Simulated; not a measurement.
# Calculated O-17 NMR of the central transition for Nb2O5 under strain

Cell: an entry of the Crystallography Open Database (COD), relaxed with PBE at fixed cell and then changed (z stretched by 1 %, ions relaxed).

```cif
data_structure
_symmetry_space_group_name_H-M 'P 1'
_symmetry_Int_Tables_number 1
_cell_length_a 6.8167
_cell_length_b 6.8167
_cell_length_c 5.6119
_cell_angle_alpha 103.899
_cell_angle_beta 103.899
_cell_angle_gamma 41.948
_cell_volume 168.44
loop_
_atom_site_label
_atom_site_type_symbol
_atom_site_fract_x
_atom_site_fract_y
_atom_site_fract_z
_atom_site_occupancy
Nb1 Nb 0.38254 0.89745 0.74857 1
Nb2 Nb 0.10255 0.61746 0.75143 1
Nb3 Nb 0.61746 0.10255 0.25143 1
Nb4 Nb 0.89745 0.38254 0.24857 1
O5 O 0.44645 0.33714 0.52941 1
O6 O 0.66286 0.55355 0.97059 1
O7 O 0.55355 0.66286 0.47059 1
O8 O 0.33714 0.44645 0.02941 1
O9 O 0.72375 0.86468 0.87214 1
O10 O 0.13532 0.27625 0.62786 1
O11 O 0.27625 0.13532 0.12786 1
O12 O 0.86468 0.72375 0.37214 1
O13 O 0.09930 0.90070 0.75000 1
O14 O 0.90070 0.09930 0.25000 1
```

Atoms are numbered from 1 in the order listed; like atoms form one site, named after its first atom.

Computed with an electronic-structure code: DFT, PBE, plane waves and PAW, scalar-relativistic, 420 eV cutoff, Γ-centred 5×5×5 k-points, Fermi–Dirac smearing 0.02 eV.

O-17 has I = 5/2 and Q = -25.58 mb (Pyykkö 2018); at 23.5 T its Larmor frequency is ν₀ = 135.7 MHz. Only the quadrupole interaction is simulated: positions count from each site's isotropic chemical shift, and J coupling is left out, as are shift anisotropy and dipolar coupling, which fast spinning averages.

The O sites: O5 (atoms 5, 6, 7, 8; 2 Nb at 1.80–2.07 Å, angle 153°); O9 (atoms 9, 10, 11, 12; 3 Nb at 1.95–2.24 Å); O13 (atoms 13, 14; 2 Nb at 1.92 Å, angle 137°).

Fitted components of the simulated spectrum:

```tsv
component	|C_Q| (MHz)	η
A	0.790	0.66
B	1.35	0.85
C	2.11	0.31
```

**Question.** Which site most likely gives which component?

**Answer.** By the calculation, A is O5, B is O13, C is O9. Like point charges on the first shell alone (each adding as 1/d³) would give another order (O9 < O13 < O5): the covalent part of each bond and the atoms beyond the first shell count as well.

Without spin–orbit coupling (the program notes it for Nb) the gradients can shift by some per cent, and by up to a factor of two, as the program warns.

Cost: the run behind this (14 atoms in its input) took 23 s (wall time) on 4 threads of Intel Xeon Platinum 8488C (Sapphire Rapids), with a peak memory of 0.88 GiB. Command: `dft run input.yaml --threads 4 --pin off --max-ram 8192MiB --backend cpu --events-out ev --progress --plain --runs-dir out`. The host was shared, so the time is rough. The program was a development build.
